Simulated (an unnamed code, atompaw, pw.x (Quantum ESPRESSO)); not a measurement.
Equation-of-state test of one PAW (atompaw) potential (tantalum)

atompaw 4.2.0.5 input, output lines left out:

```
Ta 73
LDA-PW scalarrelativistic loggrid 2001 logderivrange -2 5 176
6 6 5 4 0 0
6 1 0
5 2 3
0 0 0
c
c
c
c
c
v
c
c
c
c
v
c
c
v
c
2
3.00 2.40 2.40 1.55
y
0.2
n
y
1.35
n
y
4.9
n
custom polynom vanderbiltortho sinc
3 -0.5 troulliermartins
2.75
2.75
3.00
3.00
2.05
3.00
```

Atomic tests: cutoffs needed: 18 Ry and 35 Ry (the cutoffs (Ry, on a coarse ladder) from which the occupation-weighted sum of valence levels, in a spherical-Bessel basis at the reference potential, stays within 10 and 1 mRy of its value at 400 Ry); ghost test: ghost states, extra bound levels that the all-electron valence spectrum of the same l lacks: s at -74.0 eV, p at -58.9 eV; a true bound ghost makes a file unfit for plane-wave use (spherical-Bessel basis up to 400 Ry, 20 bohr box); lowest eigenvalue of the overlap operator: 0.13 (s channel).

Crystal test: diamond Ta in pw.x 7.5, no spin, 8³ k-points, Fermi–Dirac smearing 0.01 Ry, cutoffs 45/450 Ry. The lattice is a test structure that the element need not adopt, and mesh and smearing are coarse.

pw.x input:

```
&control
  calculation='scf', prefix='x', pseudo_dir='./', outdir='./tmp', tstress=.true., disk_io='none'
/
&system
  ibrav=0, nat=2, ntyp=1, ecutwfc=45, ecutrho=450, nbnd=12,
  occupations='smearing', smearing='fd', degauss=0.01
/
&electrons
  conv_thr=1e-09, mixing_beta=0.4, electron_maxstep=70
/
ATOMIC_SPECIES
Ta 1.0 Ta.UPF
CELL_PARAMETERS angstrom
  0.00000000 2.96772816 2.96772816
  2.96772816 0.00000000 2.96772816
  2.96772816 2.96772816 0.00000000
ATOMIC_POSITIONS crystal
Ta 0.0000 0.0000 0.0000
Ta 0.2500 0.2500 0.2500
K_POINTS automatic
8 8 8 0 0 0
```

```bash
pw.x < Ta.scf.in > Ta.scf.out
```

**Question.** How does the run end?

**Answer.** It converges; the pressure is -79.90 GPa against -0.04 GPa from all-electron LAPW. The largest radius (3.00 bohr) exceeds half the bond length (2.43 bohr), so the spheres overlap, which is one possible source of error among others. This is a poor potential for the solid. The pseudo pressure rises with volume over the whole range, a mechanical instability. Note: ghost states, extra bound levels that the all-electron valence spectrum of the same l lacks: s at -74.0 eV, p at -58.9 eV. A true bound ghost makes a file unfit for plane-wave use. The log shows:

```
     c_bands:  1 eigenvalues not converged
     c_bands:  1 eigenvalues not converged
     [... 1 repeated lines left out ...]
     total energy              =   -1275.10534696 Ry
     estimated scf accuracy    <      14.89690376 Ry
     iteration #  2     ecut=    45.00 Ry     beta= 0.40
     total energy              =   -1274.73887999 Ry
     estimated scf accuracy    <       4.81370035 Ry
     iteration #  3     ecut=    45.00 Ry     beta= 0.40
     total energy              =   -1275.31372432 Ry
     estimated scf accuracy    <       0.02343270 Ry
     iteration #  4     ecut=    45.00 Ry     beta= 0.40
     [... 7 repeated lines left out ...]
     total energy              =   -1275.42252936 Ry
     estimated scf accuracy    <       0.03370854 Ry
     [... 19 iterations left out ...]
     iteration # 24     ecut=    45.00 Ry     beta= 0.40
     negative rho (up, down):  1.837E-03 0.000E+00
     total energy              =   -1275.41706144 Ry
     estimated scf accuracy    <       0.00000004 Ry
     iteration # 25     ecut=    45.00 Ry     beta= 0.40
     negative rho (up, down):  1.831E-03 0.000E+00
     total energy              =   -1275.41706133 Ry
     estimated scf accuracy    <          6.4E-09 Ry
     iteration # 26     ecut=    45.00 Ry     beta= 0.40
     negative rho (up, down):  1.833E-03 0.000E+00
     total energy              =   -1275.41706139 Ry
     estimated scf accuracy    <          4.5E-09 Ry
     iteration # 27     ecut=    45.00 Ry     beta= 0.40
     negative rho (up, down):  1.833E-03 0.000E+00
     the Fermi energy is   -28.6016 ev
!    total energy              =   -1275.41706139 Ry
     estimated scf accuracy    <          5.0E-12 Ry
     smearing contrib. (-TS)   =      -0.00331556 Ry
     convergence has been achieved in  27 iterations
     negative rho (up, down):  1.833E-03 0.000E+00
          total   stress  (Ry/bohr**3)                   (kbar)     P=     -799.02
     Message from routine punch:
     Nothing written, as per user request (disk_io='none')
```

Run time: one of the runs behind this, made with atompaw, took 42 s on one thread of Intel Xeon Platinum 8259CL. Launch command: `atompaw < Ta.input > Ta.log`. The machine was shared, so the time is rough.
